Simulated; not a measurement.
Consider a crystal of TlPb₂ in space group P6/mmm (No. 191), with Tl on 1b; Pb on 2e.

The calculation used an electronic-structure code, DFT PBE, scalar-relativistic, plane waves, PAW. Cutoff 420 eV, Γ-centred mesh, Gaussian smearing, no spin polarisation.

Formation energies are uncorrected and refer to the elements' standard structures at the same level.

Problem. Which cell and coordinates does it relax to?

Solution.

Space group P6/mmm (No. 191). a = 3.415 Å, b = 3.415 Å, c = 9.776 Å, α = 90.00°, β = 90.00°, γ = 120.00°
| atom | site | symmetry | x | y | z |
| --- | --- | --- | --- | --- | --- |
| Tl | 1b | 6/mmm | 0.0000 | 0.0000 | 0.5000 |
| Pb | 2e | 6mm | 0.0000 | 0.0000 | 0.1669 |

Around Tl lie 2 Pb at 3.26 Å and 6 Tl at 3.41 Å; Pb has 1 Tl at 3.26 Å and 7 Pb at 3.26–3.41 Å. Another local minimum with the same sites may exist.

Problem. Where does its energy lie, and is it a metal?

Solution. The formation energy is +0.12 eV/atom and the gap on the 18×18×6 mesh of the 3-atom cell is 0 eV (a metal). The separate elements lie lower, so it is unstable against them.

The last run used Gaussian smearing of 0.10 eV. Spin–orbit coupling, which can matter for Pb and Tl, is left out. A structure relaxed within its symmetry needn't be a true minimum. Another cell of TlPb2 relaxed alike, in R-3m, lies 118 meV/atom lower, so this cell isn't the stable form at this level.

Wall time of the runs with 3 atoms in the input, where recorded: PBE single point, 2.9 s; PBE cell relaxation (3 runs), 37 s to 3.8 min each. They ran on one thread of Arm Neoverse V2. Launch command: `dft run input.yaml --threads 1 --pin off --max-ram 2560MiB --backend cpu --events-out ev --progress --plain --runs-dir out`. This isn't a like-for-like benchmark. The hosts were shared, so the times are rough. The program was a development build.
